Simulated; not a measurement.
A series in volume scale on BiSb

Results calculated with an electronic-structure code, not measured. Periodic Kohn-Sham DFT of a crystal at fixed atoms, scaled to volume_scale times the given cell; pressure positive in compression, energy less spherical unpolarised free atoms, largest_vzz the field gradient of largest size among the nuclei.

The cell before it is scaled or strained (space group Fm-3m, No. 225):
```
CELL_PARAMETERS angstrom
0.00000 3.19670 3.19670
3.19670 0.00000 3.19670
3.19670 3.19670 0.00000
ATOMIC_POSITIONS crystal
Bi 0.00000 0.00000 0.00000
Sb 0.50000 0.50000 0.50000
```

Settings of every row: method frozen-core PAW; functional PBE; relativity scalar; k mesh 10x10x10; filling fermi-dirac; smearing width 0.05 eV; wave cutoff 420 eV; paw set soft_2.

Atom start moment: 0 on all atoms.

Limits: no spin-orbit coupling on heavy atoms; the cell comes from a prototype or a list of computed structures and needn't be the stable phase.

```csv
row,volume scale,V (Å³/atom),pressure (GPa)
1,0.95,31.033,2.982
2,0.975,31.85,1.407
3,1,32.666,0.04
4,1.025,33.483,?
5,1.05,34.3,-2.182
```

Question: what pressure should row 4 give?

Worked fit of pressure. Take u = (V_r/V)^(2/3) − 1 with V_r = 32.258 Å³ an atom, which is twice the finite (Eulerian) strain; such expansions in the strain, on which the Birch-Murnaghan equation of state is built, carry the rest volume and the bulk modulus. The shown rows have u = 0.02615, 0.00852, -0.00834, -0.04009. Least squares give pressure = 0.6998 + 81.184 × u + 232.08 × u² GPa; a straight line predicts inner rows, each left out in turn, worse (root mean square 0.16 against 0.0028 GPa). The rows lie off it by 0.001, -0.001, 0.001, 0.000. The pressure vanishes at u = -0.0088, or V = 32.69 Å³ an atom, and there the bulk modulus at fixed shape and fractions is B = −V dP/dV = (2/3)(1 + u) dP/du = 50.9 GPa. The withheld row has u = -0.02454, so the fit gives 0.6998 + 81.184 × (-0.02454) + 232.08 × (-0.02454)² = -1.153 GPa.

The calculation gave -1.148 GPa. The fit lies 0.005 GPa (0.097 % of the column's range) below it; its largest miss of a shown row is 0.001 GPa.

Run times: 5 timed runs behind this (inputs of 2 atoms) needed 4.6 to 13 s of wall time each (median 4.7 s), on one thread (processor not recorded). The program was a development build.
